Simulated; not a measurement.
WC-type SrTe: a workflow

The computed numbers are results of PBEsol, scalar-relativistic (no spin polarisation) in a plane-wave PAW code at 420 eV, Γ-centred 8×8×8 mesh, 0.05 eV Gaussian smearing; PAW files: the program's generated set soft_2.

This is a trial structure: the heavier alkaline earths' oxides and chalcogenides take the rock-salt structure.

Starting cell:

```yaml
crystal:
  lattice:
    - [4.43154, 0.00000, 0.00000]
    - [-2.21577, 3.83782, 0.00000]
    - [0.00000, 0.00000, 4.32496]
  atoms:
    - { symbol: Sr, position: [0.00000, 0.00000, 0.00000] }
    - { symbol: Te, position: [0.66667, 0.33333, 0.50000] }
```

The runs in order:

| run | level | k-mesh | kind | V (Å³/atom) | P (GPa) | E − E(final) (meV/atom) | gap on the mesh (eV) |
| --- | --- | --- | --- | --- | --- | --- | --- |
| 1 | PBEsol | 8×8×8 | cell and atoms relaxed | 36.63 | 0.0 | 0.0 | 1.72 |

The final structure (symmetry read at 0.01 Å). Symmetry: P-6m2, No. 187, hexagonal system. The conventional cell has a = 4.507 Å, b = 4.507 Å, c = 4.164 Å, α = 90.00°, β = 90.00°, γ = 120.00°. Around Sr (site symmetry -6m2) lie 6 Te at 3.33 Å. Around Te (site symmetry -6m2) lie 6 Sr at 3.33 Å. (Shells end 15 % past the nearest neighbour.)

```csv
atom,site,symmetry,x,y,z
Sr,1a,-6m2,0.0000,0.0000,0.0000
Te,1f,-6m2,0.6667,0.3333,0.5000
```

At the final geometry the gap, band path included, is 1.72 eV. The equation of state gives B0 = 34 GPa and B0′ = 4.0. The elastic tensor is positive definite (smallest eigenvalue 13.7 GPa). Against the elements' standard states, run alike and uncorrected, the formation energy is -1.60 eV/atom. The runs in the table took roughly 0.9 core-minutes.

**What lies behind the numbers.**

Formal charges Sr²⁺, Te²⁻ balance and leave closed shells on every ion, so a band insulator is expected, and the gap is 1.72 eV.

Shannon's ionic radii give a check on the bond lengths: Sr²⁺ with 6 neighbours 1.18 Å + Te²⁻ 2.21 Å = 3.39 Å against a computed mean of 3.33 Å. Sums and bonds agree within 3 %, so ion sizes set the bond lengths.

Semilocal functionals underestimate band gaps, commonly by a third or more. Scalar-relativistic only: spin–orbit splittings of the heavy atoms' levels are missing.
